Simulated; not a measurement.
**Structure search for Ta3SiC2**

The calculation used DFT PBE, scalar-relativistic, plane waves, PAW. All cells share a 420 eV cutoff and Γ-centred k meshes spaced at most about 0.3 Å⁻¹ (about 0.25 or finer for metals, 2π included). No spin polarisation.

Formation energies are uncorrected and refer to the elements' standard structures at the same level.

Temperature and zero-point effects are left out. The comparison covers the computed candidates alone. These runs have no spin–orbit coupling, which can matter for Ta. The reference form of C is held partly by dispersion forces, which this level lacks.

Invented guesses were relaxed alike, and ends that match in structure were merged. ΔE counts from the first row. Coordination counts C or Si atoms around Ta (for each partner element, those within 1.25 times its shortest distance or 1.15 times the sum of covalent radii, where it is the nearest in units of that sum or under 1.3; a plus sign parts groups by distance over the sum of covalent radii; the shortest distance is added where it exceeds 1.18 times the sum of covalent radii; a slash parts the counts of unlike sites). The ends were matched against large subsets of the Crystallography Open Database and the Materials Project, so a missing match doesn't prove that a structure is unreported.

```csv
#,reached from,type and space group,atoms,Å³/atom,coordination,ΔE (meV/atom),gap on mesh (eV),in databases
1,Li3LaAs2 type (P-3m1),P-3m1 (No. 164),6,13.1,Ta 6,0,0.00,no match
2,GdAl3Pd2 type (P6/mmm),P6/mmm (No. 191),6,14.2,Ta 4+4,598,0.00,no match
3,Mg3HgAu2 type (P4/mmm),P4/mmm (No. 123),6,12.5,Ta 8,615,0.00,no match
4,CeGa2Cu3 type (Cmmm),Cmmm (No. 65),6,16.1,Ta 4/4+2,702,0.00,no match
5,random cell,P4/mmm (No. 123),6,13.9,Ta 5/8,880,0.00,no match
6,random cell,P4/mmm (No. 123),6,17.3,Ta 2+4/8 from 3.4 Å,2351,0.00,no match
7,random cell,P6/mmm (No. 191),6,16.3,Ta 1/2+12 from 5.3 Å,2693,0.00,no match
```

The lowest: Space group P-3m1 (No. 164), trigonal, a = 3.117 Å, c = 9.379 Å. Ta on a site of symmetry -3m is surrounded by 6 C at 2.23 Å and 12 Ta at 3.11–3.12 Å; Ta on a site of symmetry 3m has 3 C at 2.17 Å, 3 Si at 2.80 Å and 9 Ta at 3.11–3.12 Å; around Si lie 6 Ta at 2.80 Å and 6 Si at 3.12 Å; C has 6 Ta at 2.17–2.23 Å. Its energy over the elements is −0.45 eV/atom. It lies below the elements, which doesn't yet make it stable against other compounds or structures. An observed structure of this formula, if there is one, may be missing.

```cif
data_structure
_symmetry_space_group_name_H-M 'P 1'
_symmetry_Int_Tables_number 1
_cell_length_a 3.1166
_cell_length_b 3.1166
_cell_length_c 9.3792
_cell_angle_alpha 90.000
_cell_angle_beta 90.000
_cell_angle_gamma 120.000
_cell_volume 78.90
loop_
_atom_site_label
_atom_site_type_symbol
_atom_site_fract_x
_atom_site_fract_y
_atom_site_fract_z
_atom_site_occupancy
Ta1 Ta 0.00000 0.00000 0.50000 1
Ta2 Ta 0.66667 0.33333 0.77080 1
Ta3 Ta 0.33333 0.66667 0.22920 1
Si1 Si 0.00000 0.00000 0.00000 1
C1 C 0.66667 0.33333 0.35917 1
C2 C 0.33333 0.66667 0.64083 1
```

The second: Space group P6/mmm (No. 191), hexagonal, a = 5.730 Å, c = 3.000 Å. Ta is surrounded by 4 C at 2.23 Å, 6 Ta at 2.87–3.00 Å and 4 Si at 3.23 Å; Si has 2 Si at 3.00 Å, 12 Ta at 3.23 Å and 6 C at 3.31 Å; C is surrounded by 6 Ta at 2.23 Å, 2 C at 3.00 Å, 3 C at 3.31 Å and 3 Si at 3.31 Å. Counting C or Si atoms around Ta, the first has Ta 6 and the second has Ta 4+4. Cells relaxed within their symmetry can be saddle points.

```cif
data_structure
_symmetry_space_group_name_H-M 'P6/mmm'
_symmetry_Int_Tables_number 191
_cell_length_a 5.7304
_cell_length_b 5.7304
_cell_length_c 3.0005
_cell_angle_alpha 90.000
_cell_angle_beta 90.000
_cell_angle_gamma 120.000
_cell_volume 85.33
loop_
_atom_site_label
_atom_site_type_symbol
_atom_site_symmetry_multiplicity
_atom_site_Wyckoff_symbol
_atom_site_fract_x
_atom_site_fract_y
_atom_site_fract_z
_atom_site_occupancy
Ta1 Ta 3 g 0.50000 0.00000 0.50000 1
Si1 Si 1 a 0.00000 0.00000 0.00000 1
C1 C 2 c 0.33333 0.66667 0.00000 1
```

Some candidate types were left out of the draw beforehand, so a known form may be missing.
